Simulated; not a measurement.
# A bimetallic surface: Zn on Al(100), three quarters in the top layer, both faces

How do strain and neighbours shift the levels in Zn on Al(100), three quarters in the top layer, both faces?

Program: an electronic-structure code. Level of theory: DFT, PBE, plane-wave PAW, default files, scalar-relativistic. Results are calculated unless marked as measured.

### 1. Set-up

The cell holds 5 atoms: 5 Al. Cell: a = 2.857 Å, b = 2.857 Å, c = 22.080 Å, α = 90.0°, β = 90.0°, γ = 90.0°. It derives from Al. Vacuum lies along c.

### 2. The clean face

The clean face is the reference for what the added atoms change.

File input.yaml:

```yaml
crystal:
  lattice:
    - [2.856711396, 0.0, 0.0]
    - [0.0, 2.856711396, 0.0]
    - [0.0, 0.0, 22.08]
  atoms:
    - { symbol: Al, position: [0.0, 0.0, 0.682971014] }
    - { symbol: Al, position: [0.5, 0.5, 0.591485507] }
    - { symbol: Al, position: [0.0, 0.0, 0.5] }
    - { symbol: Al, position: [0.5, 0.5, 0.408514493] }
    - { symbol: Al, position: [0.0, 0.0, 0.317028986] }
kpoints:
  mp_grid: { grid: [14, 14, 1] }
scf:
  occupations: { method: fermi_dirac, width: 0.05 }
  n_extra_bands: 12
hamiltonian:
  xc: pbe
  pseudopotentials: { kind: paw }
output:
  forces: true
  write_potential: true
  volumetric_format: []
  dos:
    projected: true
    de: 0.05
    e_range: [-30, 12]
    method: { smearing: { sigma: 0.1, scheme: gaussian } }
relax:
  f_tol: 0.03
  max_steps: 50
  constraints: [{ sites: [2] }]
```

Command:

```
> dft run input.yaml --threads 4 --pin off --max-ram 14336MiB --backend cpu --events-out ev --progress --plain --runs-dir out
```

Numbers of over 12 decimals in the logs are rounded to 6 here.

Output:

```text
scf.n_extra_bands = 12 over 8 filled bands (N_el = 15.0): the run solves 20 bands
Engine: dft, aarch64-unknown-linux-gnu
Pseudopotentials: kind: paw
Pseudopotential: Al, paw, valence charge 3, recommended cutoff 420 eV (normal), Al.paw
Functional definition: PBE
  parameter kappa = 0.804
  parameter beta = 0.066725
  exchange = pbe_x(kappa = kappa, mu = beta*pi^2/3)
  correlation = pbe_c(beta = beta)
Crystal: 5 atoms, lattice volume = 180.190 Å³
Basis set: ecut = 420 eV, 3525 PW (Γ), exchange–correlation on 40×40×300 points (8 copies of the dense FFT grid, shifted against one another)
Bands: 20, of which v1, the nominal top of the filled ones, is band 8 counted from 1 (7 counted from 0)
Symmetry: 16 space group operations
Space group: P4/mmm (ITA 123), of the structure as read, at distance tolerance 5.6e-5 Å
k-points: 36 of 196
Non-local potential: Al, projectors of the file, l = 0: 2, l = 1: 2, l = 2: 1
PAW form: soft (Blöchl's): semilocal exchange-correlation on the pseudo side does not see the compensation charge
PAW one-centre angular grid: Al, 110 points (default); XC on 64 Gauss nodes
Initial density: superposition of atomic densities (neutral atoms: chi_scale 0, normalization atom), corrected by the library's trained network
Initial wavefunctions: pseudopotential atomic-orbital guess
Functional: x = pbe(κ = 0.804, μ = 0.219515), c = pbe(β = 0.066725)
SCF iter   1: F=—  HF=-2686.563488 eV  |F-HF|=—  |Δ(HF+E_count)|=         —  Δρ=1.03e-3  dr2=5.79e-3  ethr=1.77e-3  ⟨swp⟩=8.9  Hψ=5466  notcnv=0  defer=47
preconditioner: auto → LDOS  [metal: Δε(μ)=0.010 eV  Ē_g=8.665 eV  σ=0.050 eV  W_gap=0.05  n_scr=12 (ndim 8)  ℏωp=10.7 eV  f_vac=0.419  D(μ)=3.04/eV (n_scr^D=12)  β→1.0]
SCF iter   2: F=—  HF=-2686.563301 eV  |F-HF|=—  |Δ(HF+E_count)|=   1.87e-4  Δρ=4.10e-4  dr2=6.59e-4  ethr=3.86e-5  ⟨swp⟩=2.9  Hψ=1525  notcnv=0  defer=137
SCF iter   3: F=—  HF=-2686.563413 eV  |F-HF|=—  |Δ(HF+E_count)|=   1.12e-4  Δρ=1.15e-4  dr2=1.42e-4  ethr=4.40e-6  ⟨swp⟩=2.4  Hψ=917  notcnv=0  defer=137
iter 4 did not close the SCF: its close was put off for the readings that it lacked (scf_convergence_deferred on its scf_iter line)
SCF iter   4: F=-2686.563412 eV  HF=-2686.563408 eV  |F-HF|=3.49e-6  |Δ(HF+E_count)|=   4.79e-6  Δρ=3.15e-5  dr2=3.96e-6  ethr=9.45e-7  ⟨swp⟩=2.2  Hψ=780  notcnv=0  defer=136
iter 5 did not close the SCF: its close was put off for the readings that it lacked (scf_convergence_deferred on its scf_iter line)
SCF iter   5: F=-2686.563413 eV  HF=-2686.563413 eV  |F-HF|=3.03e-7  |Δ(HF+E_count)|=   4.89e-6  Δρ=6.45e-6  dr2=1.27e-7  ethr=2.64e-8  ⟨swp⟩=2.4  Hψ=986  notcnv=0  defer=136
SCF iter   6: F=-2686.563413 eV  HF=-2686.563413 eV  |F-HF|=2.59e-9  |Δ(HF+E_count)|=   3.27e-7  Δρ=1.51e-6  dr2=1.43e-8  ethr=8.45e-10  ⟨swp⟩=13.0  Hψ=5132  notcnv=0
SCF 1 converged in 6 iterations: F = -2686.563413 eV  dr2 = 1.43e-8
  greatest PAW one-centre occupation: 0.476 electrons in one spin orbital (limit 2), on the Al atom at site 4 (counted from 0), in its partial waves of l = 0
relax step   1: F+E_penalty+E_count = -2686.56341341 eV  Δ(F+E_penalty+E_count) = +0.000e0 eV  max|allowed force component| = 7.737e-2 eV/Å  Δτ_max = 0.0000 Å  (6 SCF iters, dr2 threshold 2.25e-5 eV, accepted)
Initial density: handed on by an earlier stage of this run
Initial wavefunctions: those handed on with the density
iter 1 solved again at ethr=5.94e-4 eV; its pass at ethr=3.10e-3 eV (dr2=8.91e-2 eV) is discarded
SCF iter   1: F=—  HF=-2686.574397 eV  |F-HF|=—  |Δ(HF+E_count)|=         —  Δρ=1.58e-3  dr2=8.64e-2  ethr=5.94e-4  ⟨swp⟩=1.4  Hψ=3371  notcnv=0  defer=166
preconditioner: auto → LDOS  [metal: Δε(μ)=0.014 eV  Ē_g=8.561 eV  σ=0.050 eV  W_gap=0.07  n_scr=12 (ndim 8)  ℏωp=10.7 eV  f_vac=0.410  D(μ)=3.09/eV (n_scr^D=12)  β→1.0]
SCF iter   2: F=—  HF=-2686.568917 eV  |F-HF|=—  |Δ(HF+E_count)|=   5.48e-3  Δρ=5.19e-4  dr2=4.06e-3  ethr=5.76e-4  ⟨swp⟩=1.5  Hψ=591  notcnv=0  defer=167
SCF iter   3: F=—  HF=-2686.568468 eV  |F-HF|=—  |Δ(HF+E_count)|=   4.48e-4  Δρ=2.32e-4  dr2=3.91e-4  ethr=2.70e-5  ⟨swp⟩=2.1  Hψ=959  notcnv=0  defer=167
SCF iter   4: F=—  HF=-2686.568425 eV  |F-HF|=—  |Δ(HF+E_count)|=   4.34e-5  Δρ=3.03e-5  dr2=3.46e-6  ethr=2.60e-6  ⟨swp⟩=1.9  Hψ=647  notcnv=0  defer=167
SCF iter   5: F=—  HF=-2686.568792 eV  |F-HF|=—  |Δ(HF+E_count)|=   3.67e-4  Δρ=9.76e-6  dr2=6.10e-7  ethr=2.30e-8  ⟨swp⟩=2.1  Hψ=958  notcnv=0  defer=167
SCF iter   6: F=-2686.568791 eV  HF=-2686.568791 eV  |F-HF|=4.35e-9  |Δ(HF+E_count)|=   7.94e-8  Δρ=1.52e-6  dr2=1.47e-8  ethr=6.67e-10  ⟨swp⟩=12.7  Hψ=4795  notcnv=0
SCF 2 converged in 6 iterations: F = -2686.568791 eV  dr2 = 1.47e-8
  greatest PAW one-centre occupation: 0.477 electrons in one spin orbital (limit 2), on the Al atom at site 4 (counted from 0), in its partial waves of l = 0
relax step   2: F+E_penalty+E_count = -2686.56879148 eV  Δ(F+E_penalty+E_count) = -5.378e-3 eV  max|allowed force component| = 3.820e-2 eV/Å  Δτ_max = 0.0635 Å  (6 SCF iters, accepted)
SCF iter   1: F=—  HF=-2686.571178 eV  |F-HF|=—  |Δ(HF+E_count)|=         —  Δρ=9.11e-4  dr2=3.16e-2  ethr=1.84e-3  ⟨swp⟩=3.0  Hψ=1819  notcnv=0  defer=166
preconditioner: auto → LDOS  [metal: Δε(μ)=0.010 eV  Ē_g=8.541 eV  σ=0.050 eV  W_gap=0.05  n_scr=12 (ndim 8)  ℏωp=10.7 eV  f_vac=0.409  D(μ)=2.81/eV (n_scr^D=10)  β→1.0]
SCF iter   2: F=—  HF=-2686.569239 eV  |F-HF|=—  |Δ(HF+E_count)|=   1.94e-3  Δρ=2.30e-4  dr2=7.24e-4  ethr=2.11e-4  ⟨swp⟩=1.9  Hψ=1099  notcnv=0  defer=164
SCF iter   3: F=—  HF=-2686.569112 eV  |F-HF|=—  |Δ(HF+E_count)|=   1.27e-4  Δρ=3.48e-5  dr2=2.18e-5  ethr=4.83e-6  ⟨swp⟩=2.0  Hψ=889  notcnv=0  defer=164
SCF iter   4: F=—  HF=-2686.569463 eV  |F-HF|=—  |Δ(HF+E_count)|=   3.52e-4  Δρ=5.56e-6  dr2=1.10e-7  ethr=1.45e-7  ⟨swp⟩=1.8  Hψ=716  notcnv=0  defer=164
SCF iter   5: F=-2686.569463 eV  HF=-2686.569463 eV  |F-HF|=9.69e-10  |Δ(HF+E_count)|=   1.54e-7  Δρ=1.38e-6  dr2=9.65e-9  ethr=6.67e-10  ⟨swp⟩=14.1  Hψ=4833  notcnv=0
SCF 3 converged in 5 iterations: F = -2686.569463 eV  dr2 = 9.65e-9
relax step   3: F+E_penalty+E_count = -2686.56946328 eV  Δ(F+E_penalty+E_count) = -6.718e-4 eV  max|allowed force component| = 1.302e-2 eV/Å  Δτ_max = 0.0285 Å  (5 SCF iters, accepted)
NSCF: frozen V_eff on 36 k-points
the band table was solved once a step of the walk had ended and its energy, with any forces and stress, was formed, with the checks that follow a solve (5700 applications of the Hamiltonian). They found nothing against the state; the energy, forces and stress were not computed again (output.eigenvalues in the input reference)
WARN: The output density's exchange-correlation potential varies sharply where the density is thin. Do not read a vacuum level from v_tot or v_xc, or from such a field of the output density. On a cell that repeats whose density bears no net charge and no dipole along the vacuum's axis use v_es (v_loc + v_h of the components); under efield.dipole_correction with no amplitude use v_es + v_field, which holds any externa [...]
SCF converged after 5 iterations
Free energy (F): -2686.569463 eV
Harris-Foulkes:  -2686.569463 eV  (|F-HF|=9.69e-10)
Internal energy: -2686.546191 eV  (E = F + TS)
E sigma→0 (E₀):  -2686.557827 eV
Entropy (-TS):   -0.023272 eV (-4.654 meV/atom)
Fermi energy:    1.370545 eV
--- Per-component energies (eV) ---
  E_band       = -40.612118
  E_kinetic    = 107.625192
  E_local      = -2547.694791  (includes V_loc(G=0)·N_el)
  E_nonlocal   = 52.221909
  E_hartree    = 1252.770217
  E_xc         = -195.277095
  E_vxc        = -140.225252  (∫ρ·V_xc dr)
  E_paw        = -2336.387988  (= ΣΔE_a)
  E_vpaw       = -18.077050  (= ΣTr[D̂ρ^β])
  E_aug_tail   = -0.000011  (compensation charges beyond the density's cutoff)
  E_ewald      = 980.196375
  E_smearing   = -0.023272  (= −TS)
  E_closure    = -0.000000  (closes the sum)
  Σ components = -2686.569463   (vs F -2686.569463, Δ=0.00e0)
--- Forces (eV/Å), atoms counted from 1 ---
  atom   1  Al     0.00000000     0.00000000     0.00052432
  atom   2  Al     0.00000000     0.00000000    -0.01301671
  atom   3  Al    -0.00000000    -0.00000000     0.00000000
  atom   4  Al     0.00000000     0.00000000     0.01301671
  atom   5  Al     0.00000000     0.00000000    -0.00052432
  max |Σ_I F_I| component: 2.17e-19 eV/Å
--- Band table (eV; the first three rows and the last of 36) ---
  k-point 0: bands = [... 4 lower, -2.6704, -0.8007, 2.1851, 4.3444, 5.2462, 6.5172, 6.7208, 7.0635, ... 8 higher]
  k-point 1: bands = [... 4 lower, -2.5805, -0.7149, 2.2703, 4.4301, 5.3254, 5.3916, 6.1701, 6.6239, ... 8 higher]
  k-point 2: bands = [... 4 lower, -2.3115, -0.4578, 2.5058, 3.4233, 4.1644, 4.7445, 5.5444, 5.6177, ... 8 higher]
  k-point 35: bands = [... 4 lower, 0.1935, 0.2817, 0.9260, 1.0509, 1.0509, 1.3380, 2.4161, 2.6882, ... 8 higher]
--- Relaxed structure (3 steps of the walk, 3 accepted, 0 SCFs on fresh bases) ---
  F+E_penalty+E_count = -2686.56946328 eV   max|allowed force component| = 1.302e-2 eV/Å
  atoms:
    - { symbol: Al, position: [0, 0, 0.687137] }
    - { symbol: Al, position: [0.500000, 0.500000, 0.594008] }
    - { symbol: Al, position: [0.0, 0.0, 0.500000] }
    - { symbol: Al, position: [0.500000, 0.500000, 0.405992] }
    - { symbol: Al, position: [0, 0, 0.312863] }
```

The job ended after 6.3 s (4 threads of Arm Neoverse V1, shared host; peak memory 0.48 GiB; 22 s of CPU time).

The steps of the relaxation:

```tsv
step	energy less that of the first step (eV)	largest force component (eV/Å)
1	0.0000	0.0774
2	-0.0054	0.0382
3	-0.0060	0.0130
```

Forces are held to the 16 operations that the run works with; a distortion that breaks them can't arise in this run.

The atoms that moved most (Å):

```tsv
atom	dx	dy	dz	length
Al5	0.000	0.000	-0.092	0.092
Al1	0.000	0.000	0.092	0.092
Al4	0.000	0.000	-0.056	0.056
Al2	0.000	0.000	0.056	0.056
```

Final coordinates:

```xyz
5
Lattice="2.8567 0.0000 0.0000 0.0000 2.8567 0.0000 0.0000 0.0000 22.0800" Properties=species:S:1:pos:R:3
Al    0.0000    0.0000   15.1720
Al    1.4284    1.4284   13.1157
Al    0.0000    0.0000   11.0400
Al    1.4284    1.4284    8.9643
Al    0.0000    0.0000    6.9080
```

Numbers from this step:

* free energy: -2686.5695 eV
* energy at zero smearing: -2686.5578 eV
* smearing term TS: 0.02327 eV
* Fermi energy: 1.371 eV
* symmetry operations: 16
* zero of energy: Fermi level
* share of occupied states in no projected shell: 0.0147 of the occupied states in the window
* DOS at the Fermi level: 2.991 states/eV/cell
* work function, upper face: 4.291 eV
* work function, lower face: 4.291 eV

This run's widths, added to any smearing of the DOS itself: Gaussian 0.45 eV, Lorentzian 0.2 eV plus 0.03 an eV of depth. The intensity by binding energy, zero at the Fermi level; values in % of the maximum within 13 eV:

```tsv
binding energy (eV)	21.2 eV	150 eV	900 eV	1486.7 eV	5414.7 eV
-1	3.33	3.31	3.33	3.33	3.31
0	45.5	47.9	45.2	44.5	43.4
1	96.7	97.4	96.7	96.4	95.7
2	94.8	94.6	94.4	94.2	93.5
3	89.8	83.5	90.6	92.2	93.9
4	89.2	79.4	90.5	93.1	96.3
5	77.3	69.6	78.3	80.2	82.4
6	73.0	65.3	74.0	75.9	78.0
7	54.4	48.6	55.4	56.8	58.5
8	50.7	43.9	51.8	53.6	55.7
9	39.3	32.4	40.6	42.5	44.8
10	27.4	20.4	28.7	30.7	33.3
11	7.52	5.37	7.94	8.58	9.40
12	-	1.58	2.07	2.19	2.34
```

The planar mean, electrostatic potential oscillates, so the rows of the table below give means over windows of 2.06 Å about each position, cut where the curve ends. Its maxima inside the range that stand out by 2 % of the span (Å: eV): 7.9: -1.80, 10.0: -1.67, 12.1: -1.67, 14.1: -1.80. Its minima: 6.9: -5.86, 9.0: -6.07, 11.0: -6.11, 13.1: -6.07, 15.2: -5.86.

From the Fermi level. Planar mean, electrostatic potential against z; means over each step:

```tsv
z (Å)	planar mean, electrostatic potential (eV)
1.03	4.29
3.09	4.28
5.15	2.87
7.21	-4.31
9.27	-4.47
11.33	-4.48
13.39	-4.50
15.45	-3.50
17.51	3.94
19.57	4.29
21.63	4.29
```

The spectra weight each projected shell by its atomic cross section (Dirac–Hartree–Slater) and angular factor, for linear light with the analyser at 30° from the polarisation. Broadening, on top of any smearing of the DOS itself: a Gaussian of 0.45 eV and a Lorentzian of 0.2 eV plus 0.03 times the binding energy (full widths), Fermi edge at 77 K. Each atom is damped by exp[−depth/(λ cos θ)], θ = 45° from the normal, λ from the universal curve. Curves are cut 10 eV under the photon energy, above any shell that the free atom's threshold puts out of reach, or at the lower edge of the window: 11.2 eV at 21.2 eV, 12.4 eV at 150 eV, 12.4 eV at 900 eV, 12.4 eV at 1486.7 eV and 12.4 eV at 5414.7 eV. Dipole terms alone, which is rough above 3 keV; no background, satellites or final-state effects.

How the area divides among the shells (%):

```tsv
shell	21.2 eV	150 eV	900 eV	1486.7 eV	5414.7 eV
Al 3s	75.0	47.1	78.7	86.4	96.4
Al 3p	25.0	52.9	21.3	13.6	3.6
```

Cross sections used, in Mb an electron:

```tsv
shell	21.2 eV	150 eV	900 eV	1486.7 eV	5414.7 eV
Al 3s	0.15	0.028	0.0011	3.5e-4	1.3e-5
Al 3p	0.070	0.018	1.9e-4	4.0e-5	4.4e-7
```

At the Fermi level the DOS is 2.99 states/eV a cell, and on the broadened curves Al 3p holds 69 % of the total there.

(Continued in part 2 of 4.)

[Logs are printed without paths, hosts, clocks, repeated set-up lines and the standing remarks that a program may print on its own settings, such as how far it seeks lower states.]

[Hosts, paths, dates, database ids (printed as entryN), source tags and the programs' standing remarks are cut or masked in the printed files.]

[Maps of the electrostatic potential energy from the program leave out the sawtooth potential of an applied field or a dipole correction, so their vacuum need not be flat; work functions include it.]
